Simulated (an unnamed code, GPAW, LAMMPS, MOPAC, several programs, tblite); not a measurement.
Many methods on one cell: NaF (honeycomb monolayer)

A free-standing honeycomb monolayer of NaF, relaxed with r2SCAN in the unnamed code, was computed with several methods. The sheet's in-plane cell has a = 3.686 Å, b = 3.686 Å (γ = 120.0°), and its outermost atoms lie 0.00 Å apart along the normal. Around Na lie 3 F at 2.13 Å; around F lie 3 Na at 2.13 Å. Spin-unpolarised throughout. Whether this structure exists isn't addressed.

```xyz
2
Lattice="3.6864 0.0000 0.0000 -1.8432 3.1926 0.0000 0.0000 0.0000 24.6000" Properties=species:S:1:pos:R:3 pbc="T T F"
Na    0.0000    2.1284    8.2000
F     1.8432    1.0642    8.2000
```
Periodic in the plane only; c spans the vacuum.

Gaps and times are for a single point on this cell. Times are rough, from shared hosts (Arm Neoverse V1), and each method has its own mesh and cell size. PM6 (MOPAC), PM7 (MOPAC), GFN1-xTB (tblite), GFN2-xTB (tblite) treat a cluster of cells at its zone centre, which samples few k points: where these miss a band edge, the gap comes out too large for that reason alone. Gaps from k meshes are read at a limited set of points (mesh, symmetry points, PBE's band edges), so each method's own least gap may be somewhat smaller. Force fields have no electrons; where one was fitted to this phase, its volume and modulus reflect the fit. xTB and the PM methods were fitted mostly to molecules, and can miss a solid's gap by electronvolts. Minimal bases can be far off for gaps. d marks a direct gap, i an indirect one (no mark: not told apart), a dash a value that wasn't computed or didn't pass its checks.

| method | kind | gap (eV) | atoms computed | processor time |
| --- | --- | --- | --- | --- |
| PM7 (MOPAC) | semi-empirical | 18.15 | 18 | – |
| PM6 (MOPAC) | semi-empirical | 12.86 | 18 | – |
| ffield.eim (LAMMPS) | force field | – | 2 | – |
| GFN1-xTB (tblite) | tight binding | 2.66 | 18 | – |
| GFN2-xTB (tblite) | tight binding | 3.50 | 18 | – |
| light PBE (260 eV and a coarse mesh) | light plane-wave | 5.50 i | 2 | 2 s |
| PBE | semilocal | 5.47 i | 2 | 7.7 s |
| PBE/single zeta (GPAW) | small basis | 4.63 i | 2 | – |
| r2SCAN | semilocal | 6.36 i | 2 | 22 s |

Against r2SCAN (6.36 eV) and with closed or daggered gaps left aside, the nearest gap at the points sampled is that of light PBE (260 eV and a coarse mesh) (-0.86 eV) and the farthest that of PM7 (MOPAC) (+11.79 eV). r2SCAN is only a yardstick of convenience: semilocal gaps usually lie below measured ones, which GLLB-SC and hybrids aim to mend.

Runs without a result: GLLB-SC (GPAW) (single point).
